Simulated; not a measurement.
# B4C: properties of a relaxed candidate

The task, for B4C: compute bands, density of states and charges.

Program: an electronic-structure code. Level of theory: DFT PBE, scalar-relativistic, plane waves, PAW. These are calculated values, not measurements.

## 1. The system as given

The structure is trigonal, space group P-3m1 (No. 164). The conventional cell has a = 2.766 Å, b = 2.766 Å, c = 4.941 Å, α = 90.00°, β = 90.00°, γ = 120.00°. Around B (site symmetry 3m) lie 1 B at 1.73 Å and 3 C at 1.80 Å. B (site symmetry 3m) is surrounded by 4 B at 1.61 to 1.73 Å. C (site symmetry -3m) has 6 B at 1.80 Å as nearest neighbours.

Structure file:

```cif
data_structure
_symmetry_space_group_name_H-M 'P 1'
_symmetry_Int_Tables_number 1
_cell_length_a 2.7665
_cell_length_b 2.7665
_cell_length_c 4.9410
_cell_angle_alpha 90.000
_cell_angle_beta 90.000
_cell_angle_gamma 120.000
_cell_volume 32.75
loop_
_atom_site_label
_atom_site_type_symbol
_atom_site_fract_x
_atom_site_fract_y
_atom_site_fract_z
_atom_site_occupancy
B1 B 0.33333 0.66667 0.83374 1
B2 B 0.33333 0.66667 0.48364 1
B3 B 0.66667 0.33333 0.16626 1
B4 B 0.66667 0.33333 0.51636 1
C1 C 0.00000 0.00000 0.00000 1
```

The cell was relaxed beforehand at this level, from a database cell with other species swapped in; it needn't be the stable form of this composition. At a tolerance of 0.05 Å it has space group P-3m1 (No. 164); it has 6.55 Å³/atom, an uncorrected energy of +0.79 eV/atom over the elements.

## 2. Static run: bands, density of states and charges

File input.yaml:

```yaml
crystal:
  lattice:
    - [2.7664975492, 0.0, 0.0]
    - [-1.3832487746, 2.3958571571, 0.0]
    - [0.0, 0.0, 4.9409927263]
  atoms:
    - { symbol: B, position: [0.3333333333, 0.6666666667, 0.8337403088] }
    - { symbol: B, position: [0.3333333333, 0.6666666667, 0.4836377676] }
    - { symbol: B, position: [0.6666666667, 0.3333333333, 0.1662596912] }
    - { symbol: B, position: [0.6666666667, 0.3333333333, 0.5163622324] }
    - { symbol: C, position: [0.0, 0.0, 0.0] }
basis:
  ecutwfc: 420
kpoints:
  mp_grid: { grid: [18, 18, 8] }
  band_path:
    path:
      - [[0.0, 0.0, 0.0], [0.5, 0.0, 0.0], [0.33333333, 0.33333333, 0.0], [0.0, 0.0, 0.0], [0.0, 0.0, 0.5], [0.5, 0.0, 0.5], [0.33333333, 0.33333333, 0.5], [0.0, 0.0, 0.5]]
      - [[0.5, 0.0, 0.5], [0.5, 0.0, 0.0]]
      - [[0.33333333, 0.33333333, 0.5], [0.33333333, 0.33333333, 0.0]]
    npoints: 14
hamiltonian:
  xc: pbe
scf:
  occupations: { method: gaussian, width: 0.1 }
  n_extra_bands: 12
output:
  forces: true
  stress: true
  eigenvalues: true
  populations: true
  dos: { projected: true, de: 0.02, nscf_kmesh: { grid: [22, 22, 10] } }
  bader: true
  write_density: true
  write_potential: true
  elf: true
  volumetric_format: npy
```

Run with:

```
$ dft run input.yaml --threads 1 --pin off --max-ram 2560MiB --backend cpu --events-out ev --progress --plain --runs-dir out
```

What it wrote (excerpt; [...] marks lines left out):

```text
Warning: RAYON_NUM_THREADS=1 ignored (pool sized by the plan → 1); use --threads N
scf.n_extra_bands = 12 over 8 filled bands (N_el = 16.0): the run solves 20 bands
[...]
Pseudopotentials: kind: paw
Pseudopotential: B, paw, valence charge 3, recommended cutoff 420 eV (normal), B.paw
Pseudopotential: C, paw, valence charge 4, recommended cutoff 420 eV (normal), C.paw
Functional definition: PBE
[...]
Crystal: 5 atoms, lattice volume = 32.750 Å³
Basis set: ecut = 420 eV, 653 PW (Γ), exchange–correlation on 40×40×72 points (8 copies of the dense FFT grid, shifted against one another)
Bands: 20, of which v1, the nominal top of the filled ones, is band 8 counted from 1 (7 counted from 0)
Symmetry: 12 space group operations
Space group: P-3m1 (ITA 164), of the structure as read, at distance tolerance 3.2e-5 Å
k-points: 266 of 2592
[...]
SCF iter   1: F=—  HF=-870.638381 eV  |F-HF|=—  |Δ(HF+E_count)|=         —  Δρ=6.04e-3  dr2=1.82e-2  ethr=1.77e-3  ⟨swp⟩=4.9  Hψ=26600  notcnv=0  defer=450
[...]
SCF iter   6: F=-870.635026 eV  HF=-870.635026 eV  |F-HF|=9.98e-10  |Δ(HF+E_count)|=   1.76e-8  Δρ=3.25e-6  dr2=1.71e-9  ethr=6.25e-10  ⟨swp⟩=11.0  Hψ=32205  notcnv=0
[...]
NSCF: frozen V_eff on 129 k-points
NSCF: frozen V_eff on 472 k-points
SCF converged after 6 iterations
Free energy (F): -870.635026 eV
[...]
E sigma→0 (E₀):  -870.632784 eV
Entropy (-TS):   -0.004484 eV (-0.897 meV/atom)
Fermi energy:    10.906555 eV
[...]
--- Forces (eV/Å), atoms counted from 1 ---
  atom   1  B     -0.00000000    -0.00000000     0.00172704
  atom   2  B      0.00000000    -0.00000000    -0.00156958
  atom   3  B      0.00000000     0.00000000    -0.00172704
  atom   4  B     -0.00000000     0.00000000     0.00156958
  atom   5  C     -0.00000000     0.00000000     0.00000000
[...]
--- Stress (GPa, compression-positive) ---
       -0.015880      -0.000000       0.000000
       -0.000000      -0.015880      -0.000000
        0.000000      -0.000000       0.015912
  P = ⅓ Tr σ = -0.0053 GPa (-0.053 kbar)
--- Band table (eV; the first three rows and the last of 266) ---
  k-point 0: bands = ["-6.7198", "-1.7711", "-0.0963", "9.8841", "9.8841", "10.1765", "11.1728", "11.1728", "15.4588", "15.4588", "15.6534", "18.5247", "19.4711", "19.4711", "20.7082", "20.7082", "21.0237", "21.4848", "21.9999", "25.6445"]
[...]
--- Löwdin populations: 5 sites ---
  site symbol       q [e]
     0      B      2.6967
     1      B      3.1012
     2      B      2.6967
     3      B      3.1012
     4      C      4.3344
  spilling = 0.004369 (of n_electrons = 16.000000)
--- Bader charges: 5 sites ---
  site symbol  charge [e]  shift [e]
     0      B      1.1370     0.0046
     1      B     -0.1832     0.0004
     2      B      1.1371     0.0046
     3      B     -0.1832     0.0004
     4      C     -1.9078     0.0085
  estimated error of the sums over rays = 5.4e-4 e
```

Wall time 54 s (1 thread of AMD EPYC 9R45 (Zen 5), shared host); peak memory 0.47 GiB.

Site by site:

```csv
atom,Löwdin electrons,Bader charge (e),Bader volume (Å³)
B1,2.70,+1.14,4.4
B2,3.10,-0.18,6.8
B3,2.70,+1.14,4.4
B4,3.10,-0.18,6.8
C5,4.33,-1.91,10.4
```

From bands.tsv, the levels nearest the Fermi level at the path's corners, in eV from the Fermi level:

| point | band 5 | band 6 | band 7 | band 8 | band 9 | band 10 | band 11 | band 12 |
| --- | --- | --- | --- | --- | --- | --- | --- | --- |
| Γ | -1.02 | -0.73 | 0.27 | 0.27 | 4.55 | 4.55 | 4.75 | 7.62 |
| M | -5.69 | -5.19 | -4.87 | -1.21 | 2.52 | 2.53 | 4.03 | 5.97 |
| K | -7.01 | -5.45 | -4.51 | -3.22 | -3.22 | 6.79 | 6.79 | 9.56 |
| Γ | -1.02 | -0.73 | 0.27 | 0.27 | 4.55 | 4.55 | 4.75 | 7.62 |
| A | -1.12 | -1.12 | 1.02 | 1.02 | 2.96 | 2.96 | 7.12 | 7.50 |
| L | -4.40 | -3.54 | -2.44 | -2.07 | 0.11 | 1.94 | 4.09 | 6.25 |
| H | -8.46 | -7.31 | -1.85 | -0.84 | -0.84 | 3.42 | 3.42 | 6.52 |
| A | -1.12 | -1.12 | 1.02 | 1.02 | 2.96 | 2.96 | 7.12 | 7.50 |
| L | -4.40 | -3.54 | -2.44 | -2.07 | 0.11 | 1.94 | 4.09 | 6.25 |
| M | -5.69 | -5.19 | -4.87 | -1.21 | 2.52 | 2.53 | 4.03 | 5.97 |
| H | -8.46 | -7.31 | -1.85 | -0.84 | -0.84 | 3.42 | 3.42 | 6.52 |
| K | -7.01 | -5.45 | -4.51 | -3.22 | -3.22 | 6.79 | 6.79 | 9.56 |

Counts of states by energy window (eV from the Fermi level), total and by projection:

```csv
from,to,total,B 2s,B 2p,C 2p
-8,-7,1.21,0.20,0.74,0.22
-7,-6,0.95,0.09,0.59,0.23
-6,-5,1.09,0.11,0.61,0.34
-5,-4,1.55,0.17,0.87,0.47
-4,-3,1.35,0.16,0.76,0.40
-3,-2,1.66,0.15,1.06,0.41
-2,-1,1.40,0.09,0.96,0.34
-1,0,0.73,0.05,0.56,0.11
0,1,0.69,0.07,0.52,0.08
1,2,0.64,0.16,0.37,0.07
2,3,0.67,0.25,0.33,0.04
3,4,1.20,0.39,0.68,0.05
4,5,1.37,0.24,0.96,0.04
5,6,1.75,0.24,1.28,0.06
```

A further 6 or so states lie below the table's range.

Density in a lattice plane of the grid's cell (edges 2.77 and 4.94 Å, at 0.333 of the third edge), which holds B.

Ten even steps from ' ' (0.13 e/Å³) to '@' (0.89 e/Å³):
```
**%%@@@@##++--::........::==
++##%%%%**==::..        ..--
--++****++--..          ..::
::--====--::..            ..
::::::::::::....        ....
::::::::::::::::::::::::::::
--::::::::----==========----
==--------==++****++++****++
**======++**%%@@##--==##%%##
**++==++++##@@@@##--==%%@@%%
**++====++**%%@@%%####%%%%##
==--------==**##%%%%%%%%##++
--::....::--==**##%%%%##++==
::........::==++##%%%%**++--
::..    ..::==**######**++--
::......::--==**++--==++++==
----::::--==++**==::--++**++
++========++****++==++****++
**********++++++++==++++++++
**##%%%%##++==----::::--==++
```
Columns run along the first of these edges and rows up along the second, over one cell in 14 and 20 even steps from the bottom left corner. Atoms in the plane (fractional): B at (0.67, 0.17), B at (0.67, 0.52).

ELF in the same plane.

Values, 12 rows by 6 columns:
```
0.66 0.85 0.65 0.21 0.08 0.22
0.52 0.72 0.51 0.15 0.06 0.15
0.36 0.43 0.36 0.24 0.20 0.23
0.48 0.41 0.48 0.53 0.39 0.51
0.69 0.50 0.68 0.54 0.08 0.52
0.77 0.54 0.75 0.50 0.01 0.47
0.69 0.49 0.68 0.63 0.36 0.61
0.48 0.29 0.48 0.71 0.77 0.70
0.36 0.16 0.36 0.53 0.39 0.52
0.52 0.36 0.51 0.30 0.01 0.32
0.66 0.60 0.65 0.55 0.16 0.54
0.63 0.72 0.63 0.41 0.27 0.42
```
Columns run along the first of these edges and rows up along the second, over one cell in 6 and 12 even steps from the bottom left corner. Atoms in the plane (fractional): B at (0.67, 0.17), B at (0.67, 0.52).

Both are smooth fields of the valence electrons: close to the nuclei they are not physical.

The highest ELF values outside the cores: 0.90 on the B–B line, 0.8 Å from B; 0.86 on the C–B line, 0.8 Å from C.

## 3. The same system, input altered

File input.yaml:

```yaml
crystal:
  lattice:
    - [2.21319804, 0.0, 0.0]
    - [-1.10659902, 1.91668573, 0.0]
    - [0.0, 0.0, 3.95279418]
  atoms:
    - { symbol: B, position: [0.3333333333, 0.6666666667, 0.8337403088] }
    - { symbol: B, position: [0.3333333333, 0.6666666667, 0.4836377676] }
    - { symbol: B, position: [0.6666666667, 0.3333333333, 0.1662596912] }
    - { symbol: B, position: [0.6666666667, 0.3333333333, 0.5163622324] }
    - { symbol: C, position: [0.0, 0.0, 0.0] }
basis:
  ecutwfc: 420
kpoints:
  mp_grid: { grid: [18, 18, 8] }
hamiltonian:
  xc: pbe
scf:
  occupations: { method: gaussian, width: 0.1 }
  max_iter: 80
output:
  forces: true
  eigenvalues: true
  stress: true
```

Run with:

```
$ dft run input.yaml --threads 1 --pin off --max-ram 2560MiB --backend cpu --events-out ev --progress --plain --runs-dir out
```

What it wrote (excerpt; [...] marks lines left out):

```text
Warning: RAYON_NUM_THREADS=1 ignored (pool sized by the plan → 1); use --threads N
[...]
[... 4 set-up lines as earlier in the session ...]
[...]
Crystal: 5 atoms, lattice volume = 16.768 Å³
Basis set: ecut = 420 eV, 337 PW (Γ), exchange–correlation on 30×30×54 points (8 copies of the dense FFT grid, shifted against one another)
Bands: 13, of which v1, the nominal top of the filled ones, is band 8 counted from 1 (7 counted from 0)
[... 1 set-up line as earlier in the session ...]
Space group: P-3m1 (ITA 164), of the structure as read, at distance tolerance 2.6e-5 Å
k-points: 266 of 2592
[...]
SCF iter   1: F=—  HF=-853.944791 eV  |F-HF|=—  |Δ(HF+E_count)|=         —  Δρ=6.33e-2  dr2=5.50e-1  ethr=1.77e-3  ⟨swp⟩=5.9  Hψ=23808  notcnv=0
[...]
SCF converged after 6 iterations
Free energy (F): -853.746082 eV
[...]
E sigma→0 (E₀):  -853.744755 eV
Entropy (-TS):   -0.002654 eV (-0.531 meV/atom)
Fermi energy:    22.933640 eV
[...]
--- Forces (eV/Å), atoms counted from 1 ---
  atom   1  B     -0.00000000     0.00000000    -0.71476590
  atom   2  B     -0.00000000     0.00000000    -8.92270527
  atom   3  B      0.00000000    -0.00000000     0.71476590
  atom   4  B      0.00000000    -0.00000000     8.92270527
  atom   5  C      0.00000000     0.00000000     0.00000000
[...]
--- Stress (GPa, compression-positive) ---
      584.915743      -0.000000       0.000000
       -0.000000     584.915743      -0.000000
        0.000000      -0.000000     511.302163
  P = ⅓ Tr σ = 560.3779 GPa (5603.779 kbar)
--- Band table (eV; the first three rows and the last of 266) ---
  k-point 0: bands = ["-2.7629", "5.0874", "5.2549", "21.5756", "21.5756", "21.9204", "23.1955", "23.1955", "30.2233", "30.2233", "31.6560", "35.9846", "35.9846"]
[...]
```

It took 1.8 s on 1 thread of AMD EPYC 9R45 (Zen 5), shared host; peak memory 0.35 GiB.

## 4. Checking the result

This run ends as converged. It gives a pressure of 560 GPa and a largest force of 8.9 eV/Å, far from the sound run.

The structure is squeezed far below its natural size. The shortest distance in the input is 1.28 Å, between atoms 2 (B) and 4 (B).

The cure: use the intended lattice or bond lengths.

```csv
run,ending,energy change,pressure (GPa),gap (eV),force (eV/Å),cycles,time
step 2,converged,0,0.0,0.00,0.00,6,54 s
altered,converged,+3.38 eV/atom,560.4,0.00,8.92,6,1.8 s
```

Changing the structure moves the energy by +3.38 eV/atom, and the pressure goes from 0.0 to 560.4 GPa and the largest force goes from 0.00 to 8.92 eV/Å.

## 5. Summary of results

```
                 quantity                        value
                      gap                 none (metal)
states at the Fermi level         0.69 per eV per cell
            Bader charges  B -0.18 to +1.14, C -1.91 e
```

**Reading.** There is no gap at this level. Of the projected weight within 0.25 eV of the Fermi level, the largest part is B 2p (79 %). Charge transfer between the atoms is strong (Bader charges up to 1.9 e).
